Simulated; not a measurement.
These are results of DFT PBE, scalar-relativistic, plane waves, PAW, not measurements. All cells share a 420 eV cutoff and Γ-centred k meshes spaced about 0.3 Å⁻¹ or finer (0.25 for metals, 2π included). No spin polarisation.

Relaxed structures of Cd4P, with energies over the first row. Coordination counts Cd atoms around P (those within 1.25 times the shortest such distance or 1.15 times the sum of covalent radii).

| # | form | sites | V (Å³/atom) | coordination | ΔE (meV/atom) |
| --- | --- | --- | --- | --- | --- |
| 1 | Fd-3m | Cd 32e; P 8a | 25.1 | P 4 | 0 |
| 2 | P-4m2 | Cd 2f, 2g; P 1a | 22.4 | P 8 | 41 |
| 3 | P4/nmm | Cd 2a, 2c, 4e; P 2c | 24.2 | P 5 | 53 |
| 4 | I4/mmm | Cd 4e, 4c; P 2a | 25.1 | P 6 | 63 |
| 5 | Pm-3m | Cd 3c, 1a; P 1b | 28.8 | P 6 | 160 |

A further structure, relaxed alike:

```cif
data_structure
_symmetry_space_group_name_H-M 'Cmmm'
_symmetry_Int_Tables_number 65
_cell_length_a 6.5648
_cell_length_b 9.4692
_cell_length_c 3.8930
_cell_angle_alpha 90.000
_cell_angle_beta 90.000
_cell_angle_gamma 90.000
_cell_volume 242.00
loop_
_atom_site_label
_atom_site_type_symbol
_atom_site_symmetry_multiplicity
_atom_site_Wyckoff_symbol
_atom_site_fract_x
_atom_site_fract_y
_atom_site_fract_z
_atom_site_occupancy
Cd1 Cd 4 h 0.71722 0.00000 0.50000 1
Cd2 Cd 4 i 0.50000 0.78251 0.00000 1
P1 P 2 a 0.00000 0.00000 0.00000 1
```

**Question.** Where does it fall in the ranking, and at what energy?

**Answer.** It is the lowest, 18 meV/atom below row 1, with space group Cmmm (No. 65) and 24.2 Å³/atom. Counting Cd atoms around P, this cell has P 6 and row 1 has P 4. Cd on a site of symmetry 2mm is surrounded by 2 P at 2.69 Å, 1 Cd at 2.85 Å and 4 Cd at 3.17 Å; Cd on a site of symmetry m2m has 1 P at 2.68 Å and 6 Cd at 3.17–3.34 Å; P has 6 Cd at 2.68–2.69 Å.

Even the lowest cell shown lies +0.11 eV/atom against the elements' standard structures at this level. The k mesh leaves some 4 meV/atom of noise in the energy of each metallic cell. With atoms moved at random, the further cell (by 53 meV/atom) fell into a lower structure. Row 1, row 2, row 3, row 4 and row 5 had no clear such test and can be saddle points. Some structure types and database cells were kept out of the candidates from the start, so a known form may be missing.

Wall time of the runs, where recorded: PBE cell relaxation (6 runs, 5 to 10 atoms), 11 s to 5.3 min each on one thread; PBE phonon run, 3.6 min on 3 threads. They ran on Intel Xeon Platinum 8375C (Ice Lake). Launch command of the longest: `dft run input.yaml --threads 1 --pin off --max-ram 2560MiB --backend cpu --events-out ev --progress --plain --runs-dir out`. The times give a sense of scale, and aren't a controlled comparison. The hosts were shared with other jobs. The program was a development build.
